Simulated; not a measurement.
SCF questions for Na2Ti2Sb2O

The cell (7 atoms) is Na2Ti2Sb2O as a randomly packed, unrelaxed cell.

```
CELL_PARAMETERS angstrom
4.48133 -0.15186 0.86205
0.10915 5.47048 0.13380
0.21996 0.48328 6.05193
ATOMIC_POSITIONS crystal
Sb 0.91060 0.95673 0.80549
Sb 0.47043 0.72608 0.16418
Na 0.31582 0.29213 0.48420
Na 0.88421 0.07953 0.25046
Ti 0.83862 0.44654 0.85810
Ti 0.46241 0.76813 0.62351
O 0.01128 0.70052 0.09545
```

Site labels below count the atoms in this order, from 1.

Computed with DFT, r2SCAN, PAW, plane waves, scalar-relativistic.

- Plane-wave cutoff: 500 eV
- k-point mesh: 4×4×3 (Γ-centred)
- Occupations: Gaussian smearing, 0.05 eV
- Valence electrons: 78
- Spin: off

The starting density is a sum of atomic densities corrected by a trained network, so it is already close to self-consistency.

A semilocal functional without U tends to delocalise d and f electrons, and can give a metal where the real compound is an insulator.

Default run: converged in 9 iterations, with no gap on the k-mesh. The search for lower states is off, and runs that name a mixer don't switch to direct minimisation.

Q: Change to linear mixing, β 0.05, no preconditioner (limit 80 iterations). Does it converge, and to what?

A: Not converged after 80 iterations. The residual is still falling at the end, but too slowly: by 4.0 decades in 80 iterations (from 5.3e-01 to 5.4e-05 eV); the run has run out of iterations.

Q: Change to Broyden, β 0.3, preconditioner Kerker scaled by the density of states (limit 80 iterations). Does it converge, and to what?

A: Converged in 16 iterations: the same free energy.

Q: What happens with Anderson, β 1.0, backtracking line search (limit 80 iterations)?

A: Converged in 10 iterations: the same free energy.

Q: What happens with k-point mesh 2x2x2 (limit 80 iterations)?

A: Converged in 10 iterations: free energy shifted by +5.2 meV/atom, forces change by up to 0.413 eV/Å, pressure 5.4 GPa against 5.3.

Q: Rank these settings by the iterations they needed, fewest first.
A. default SCF settings
B. direct minimisation
C. Anderson, β 1.0, backtracking line search
D. Broyden, β 0.3, preconditioner Kerker scaled by the density of states

A: B (8), A (9), C (10), D (16).

The run was started with:
```sh
dft run input.yaml --threads 2 --pin off --max-ram 5120MiB --backend cpu --events-out ev --progress --plain --runs-dir out
```

Machine: 2 threads of Arm Neoverse V1 (shared host).

Q: Estimate the wall time and peak memory of the default run on this machine.

A: 42 s, 0.69 GiB (9 iterations, 26 k-points after symmetry).
